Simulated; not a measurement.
Theory: DFT PBE, scalar-relativistic, plane waves, PAW, and for the lanthanide a 4f-in-core norm-conserving potential. Settings: cutoff 770 eV, Γ-centred meshes spaced at most about 0.3 Å⁻¹, and about 0.25 Å⁻¹ or finer for metals (2π included), Gaussian smearing. No spin polarisation.

All energies are static (0 K, no zero-point motion).

Two forms of SrErAs3 were relaxed alike.

A.

```
Sr Er As
1.0
     5.35590    0.00000    0.00000
     0.00000    5.35590    0.00000
     0.00000    0.00000    5.35590
Sr Er As
1 1 3
Cartesian
  2.6779 2.6779 2.6779
  0.0000 0.0000 0.0000
  2.6779 0.0000 0.0000
  0.0000 2.6779 0.0000
  0.0000 0.0000 2.6779
```

B.

```
Sr Er As
1.0
     5.38576    0.00000    0.00000
     0.00000    5.38576    0.00000
     0.00000    0.00000    5.38576
Sr Er As
1 1 3
Direct
  0.50000 0.50000 0.50000
  0.00000 0.00000 0.00000
  0.00000 0.50000 0.50000
  0.50000 0.00000 0.50000
  0.50000 0.50000 0.00000
```

Question: Which placement of the atoms is lower in energy, and by how much?

Answer: A is lower, by 0.95 eV/atom. The two share one framework of sites and differ in which element sits where. A has the cubic perovskite type, space group Pm-3m (No. 221), 30.7 Å³/atom and no gap on its mesh; B has the cubic perovskite type, space group Pm-3m (No. 221), 31.2 Å³/atom and no gap. Counting As atoms around Er and Sr (those within 1.25 times the shortest such distance or 1.15 times the sum of covalent radii, 1.27 where that leaves under three; the shortest distance is added where it exceeds 1.18 times the sum of covalent radii), A has Sr 12 from 3.8 Å, Er 6 and B has Sr 6, Er 12 from 3.8 Å. In A, Sr is surrounded by 12 As at 3.79 Å; Er is surrounded by 6 As at 2.68 Å; around As lie 2 Er at 2.68 Å, 4 Sr at 3.79 Å and 8 As at 3.79 Å. In B, around Sr lie 6 As at 2.69 Å; Er has 12 As at 3.81 Å; around As lie 2 Sr at 2.69 Å, 4 Er at 3.81 Å and 8 As at 3.81 Å. Both come from invented guesses. The lowest form computed isn't among them: it has space group R-3m (No. 166), 29.8 Å³/atom and lies 259 meV/atom below the best shown.

Cells relaxed within their symmetry can be saddle points.

The lanthanide is trivalent by construction, without f bands, f moments or other valences.
